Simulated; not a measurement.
# Ga(As,Sb): orderings on the wurtzite lattice

Small ordered supercells, each relaxed with r2SCAN in a PAW code; x is the share of Sb. They stand for particular orderings, not for the random alloy. No spin polarisation and no zero-point or thermal terms; whether a cell exists isn't addressed.

- Ga4SbAs3 (P3m1, 8 atoms): it is trigonal, P3m1 (No. 156); conventional cell a = 4.081 Å, c = 13.467 Å, 24.27 Å³ an atom. As is surrounded by 4 Ga at 2.47–2.49 Å; As is surrounded by 4 Ga at 2.45–2.49 Å; Sb is surrounded by 4 Ga at 2.57–2.65 Å; Ga is surrounded by 4 As at 2.47–2.49 Å; Ga is surrounded by 1 As at 2.45 Å and 3 Sb at 2.57 Å; Ga is surrounded by 3 As at 2.49 Å and 1 Sb at 2.65 Å.
- Ga2SbAs (P3m1, 4 atoms): space group P3m1 (No. 156), trigonal; a = 4.165 Å, c = 6.870 Å in the conventional setting, 25.81 Å³ an atom. As has 4 Ga at 2.46–2.52 Å; Sb has 4 Ga at 2.60–2.66 Å; Ga has 1 As at 2.46 Å and 3 Sb at 2.60 Å; Ga has 3 As at 2.52 Å and 1 Sb at 2.66 Å.
- Ga2SbAs (Pmn2_1, 8 atoms): space group Pmn2_1 (No. 31), orthorhombic; a = 4.164 Å, b = 7.207 Å, c = 6.846 Å in the conventional setting, 25.68 Å³ an atom. Around As lie 4 Ga at 2.45–2.51 Å; around Sb lie 4 Ga at 2.61–2.65 Å; around Ga lie 3 As at 2.50–2.51 Å and 1 Sb at 2.65 Å; around Ga lie 1 As at 2.45 Å and 3 Sb at 2.61–2.63 Å.
- Ga2SbAs (Cm, 8 atoms): it is monoclinic, Cm (No. 8); a = 15.478 Å, b = 4.166 Å, c = 7.201 Å, β = 117.6° in the conventional setting, 25.72 Å³ an atom. Around As lie 4 Ga at 2.49–2.51 Å; around As lie 4 Ga at 2.45–2.52 Å; around Ga lie 3 As at 2.51–2.52 Å and 1 Sb at 2.65 Å; around Ga lie 2 As at 2.49–2.51 Å and 2 Sb at 2.61 Å; around Sb lie 4 Ga at 2.61–2.62 Å; around Sb lie 4 Ga at 2.60–2.65 Å; around Ga lie 1 As at 2.45 Å and 3 Sb at 2.60–2.62 Å; around Ga lie 2 As at 2.50 Å and 2 Sb at 2.62 Å.

d is direct, i indirect.
```json
{"cell": "Ga4SbAs3 (P3m1, 8 atoms)", "x": "0.250", "volume (Å³/atom)": "24.27", "gap, PBE (eV)": "none (overlap 0.04)", "gap, r2SCAN (eV)": "0", "gap, HSE06 (eV)": "0.26 d (Γ)"}
{"cell": "Ga2SbAs (P3m1, 4 atoms)", "x": "0.500", "volume (Å³/atom)": "25.81", "gap, PBE (eV)": "none (overlap 0.09)", "gap, r2SCAN (eV)": "0", "gap, HSE06 (eV)": "–"}
{"cell": "Ga2SbAs (Pmn2_1, 8 atoms)", "x": "0.500", "volume (Å³/atom)": "25.68", "gap, PBE (eV)": "0.01 d (Y–Γ (0.90))", "gap, r2SCAN (eV)": "0.14 d (Γ)", "gap, HSE06 (eV)": "0.52 d (Γ)"}
{"cell": "Ga2SbAs (Cm, 8 atoms)", "x": "0.500", "volume (Å³/atom)": "25.72", "gap, PBE (eV)": "0.01 i (Y₂–Γ (0.90) → Γ)", "gap, r2SCAN (eV)": "0.16 d (Γ)", "gap, HSE06 (eV)": "0.52 d (Γ)"}
```

No spin-orbit coupling is included; it can move band edges with weight on the heavy atoms by tenths of an eV.

Where an edge lies off the special points, it is a point of the mesh or the k point where a search put PBE's edge or least direct gap, reused for the other functionals, whose own edges may lie a little apart; PBE's own value is read along its path and can be a few hundredths of an eV high.

Gaps or overlaps of about a tenth of an eV are at the limit of these meshes: between the points read a gap can be smaller or closed.

The meshes of the hybrids are coarse, so their gaps aren't converged to the digits shown.

Wall time of the runs: PBE band structure (4 runs, 4 to 8 atoms), 20 to 59 s each on 2 to 4 threads; r2SCAN single point (4 runs, 4 to 8 atoms), 24 to 45 s each on 2 to 4 threads; PBE relaxation (4 runs, 4 to 8 atoms), 24 s to 2 min each on 2 to 4 threads; r2SCAN relaxation (4 runs, 4 to 8 atoms), 50 s to 3.1 min each on 2 to 4 threads; HSE06 single point (3 runs, 8 atoms), 97 s to 6.1 min each on 2 to 4 threads, plus one NVIDIA H100 GPU for one of the runs. They ran on 2 to 4 threads of various AMD EPYC, Arm Neoverse and Intel Xeon processors (where recorded), plus one NVIDIA H100 GPU for one of the runs. Launch command of the longest: `dft run input.yaml --threads 4 --pin off --max-ram 6451MiB --backend cpu --events-out ev --progress --plain --runs-dir out`. Each time covers all that its run computed. Some hosts were shared, so the times are rough. The program was a development build.
